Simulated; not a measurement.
Method: DFT PBE, scalar-relativistic, plane waves, PAW. Settings: cutoff 420 eV, Γ-centred meshes spaced at most about 0.3 Å⁻¹, and about 0.25 Å⁻¹ or finer for metals (2π included), Gaussian smearing. No spin polarisation in the final relaxations.

These are static total energies at zero pressure.

Compare these two cells of BeCd2S2, each relaxed at this level.

A.

```
Be Cd S
1.0
     3.38464    0.00000    0.00000
     0.00000    3.38464    0.00000
     0.00000    0.00000    8.41932
Be Cd S
1 2 2
Direct
  0.00000 0.00000 0.00000
  0.50000 0.50000 0.17737
  0.50000 0.50000 0.82263
  0.00000 0.50000 0.50000
  0.50000 0.00000 0.50000
```

B.

```
Be Cd S
1.0
     3.70308    0.00000    0.00000
     0.00000    3.70308    0.00000
     0.00000    0.00000    7.02675
Be Cd S
1 2 2
Cartesian
  0.0000 0.0000 3.5134
  1.8515 1.8515 0.0000
  1.8515 1.8515 3.5134
  0.0000 0.0000 5.4894
  0.0000 0.0000 1.5374
```

Problem. Which would you expect to be lower, and how large is the difference?

Solution. B is lower, by 0.53 eV/atom. A has space group P4/mmm (No. 123), 19.3 Å³/atom and no gap on its mesh; B has space group P4/mmm (No. 123), 19.3 Å³/atom and no gap. Counting S atoms around Be and Cd (those within 1.25 times the shortest such distance or 1.15 times the sum of covalent radii; a plus sign parts nearer from farther groups; the shortest distance is added where it is long for a bond; a slash parts the counts of unlike sites), A has Be 8+16 from 4.5 Å, Cd 4 from 3.2 Å and B has Be 2, Cd 8 from 3.0 Å/8 from 3.3 Å. A holds S–S nets (shortest 2.39 Å); in B the shortest S–S distance is 3.07 Å. In A, Be is surrounded by 8 Cd at 2.82 Å and 4 Be at 3.38 Å; Cd has 4 Be at 2.82 Å, 1 Cd at 2.99 Å, 4 S at 3.20 Å and 4 Cd at 3.38 Å; around S lie 4 S at 2.39 Å and 4 Cd at 3.20 Å. In B, Be is surrounded by 2 S at 1.98 Å and 4 Cd at 2.62 Å; Cd on its first site has 8 S at 3.04 Å and 6 Cd at 3.51–3.70 Å; around S lie 1 Be at 1.98 Å and 4 Cd at 3.04 Å; 1 more site not described. Both come from invented guesses. A third cell relaxed alike, in P6_3/mmc, lies 116 meV/atom below the lower of the two.

Cells relaxed within their symmetry can be saddle points.

Cost: 3 of the runs behind this (PBE cell relaxation; inputs of 5 to 10 atoms) needed 64 s to 2.1 min of wall time each, on one thread of Intel Xeon Platinum 8259CL (Skylake/Cascade Lake). Launch command: `dft run input.yaml --threads 1 --pin off --max-ram 2560MiB --backend cpu --events-out ev --progress --plain --runs-dir out`. The hosts were shared with other jobs. The program was a development build.
